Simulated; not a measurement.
SiP₅: from a guess to a relaxed structure

Level of theory: DFT PBE, scalar-relativistic, plane waves, PAW. Cutoff 420 eV, Gaussian smearing, Γ-centred meshes. Cell and atoms relax first on a coarse mesh, the cell is then made exact in the group found at 0.06 to 0.08 Å, and last on a converged mesh; the steps can't lower the symmetry of their start. No spin polarisation.

The guess for SiP₅ was proposed by analogy with related compounds (P3m1, No. 156). Its size is a guess.

```
CELL_PARAMETERS angstrom
3.50000 0.00000 0.00000
-1.75000 3.03109 0.00000
0.00000 0.00000 10.35000
ATOMIC_POSITIONS crystal
Si 0.00000 0.00000 0.22700
P 0.33333 0.66667 0.44000
P 0.66667 0.33333 0.56000
P 0.66667 0.33333 0.10600
P 0.00000 0.00000 0.77300
P 0.33333 0.66667 0.89400
```

The zero of energy is the elements' standard structures at the same level; no fitted shifts are applied. The references include black phosphorus.

Question: What does it relax into?

Answer: The symmetry stays P3m1 (No. 156). The volume per atom shrinks by 7.8 %, from 18.3 to 16.9 Å³. The shortest distance goes from 2.37 Å (P–P) to 2.27 Å (Si–P). Conventional cell: a = 3.451 Å, c = 9.808 Å. Si has 3 P at 2.27 Å and 3 P at 2.80 Å; around P on its first site lie 3 P at 2.32 Å and 3 Si at 2.80 Å; around P on its second site lie 3 P at 2.32 Å; around P on its third site lie 3 Si at 2.27 Å; around P on its fourth site lie 3 P at 2.31 Å; 1 more site not described.

```yaml
crystal:
  lattice:
    - [3.45141, 0.00000, 0.00000]
    - [-1.72571, 2.98901, 0.00000]
    - [0.00000, 0.00000, 9.80829]
  atoms:
    - { symbol: Si, position: [0.00000, 0.00000, 0.23596] }
    - { symbol: P, position: [0.33333, 0.66667, 0.43655] }
    - { symbol: P, position: [0.66667, 0.33333, 0.55712] }
    - { symbol: P, position: [0.66667, 0.33333, 0.12449] }
    - { symbol: P, position: [0.00000, 0.00000, 0.76321] }
    - { symbol: P, position: [0.33333, 0.66667, 0.88267] }
```

Question: How does it come out in energy, and is it a metal?

Answer: The formation energy is +0.03 eV/atom and the gap on the 12×12×4 mesh of the 6-atom cell is 0 eV (a metal).

The separate elements lie lower, so it is unstable against them.

The last run used Gaussian smearing of 0.10 eV. For metals, differences of a few meV/atom aren't resolved. Weakly bound directions are ill-defined at this level, which has no dispersion term. An odd number of electrons in the primitive cell allows no gap without spin; a larger cell or a magnetic state could open one. The cell is a metal run without spin; a magnetic state may lie lower. The reference form of P is held partly by dispersion forces, which this level lacks. Symmetry constrained the relaxation, so the result can be a saddle point. Another cell of the same search, in P-3m1, lies 56 meV/atom lower, so this cell isn't the stable form at this level.

Time and hardware: 3 of the runs behind this (PBE cell relaxation; inputs of 6 to 12 atoms) took 32 s to 4 min of wall time each, on one thread of Intel Xeon at 2.5 GHz (Skylake/Cascade Lake). Launch command: `dft run input.yaml --threads 1 --pin off --max-ram 2560MiB --backend cpu --events-out ev --progress --plain --runs-dir out`. The hosts were shared with other jobs. The program was a development build.
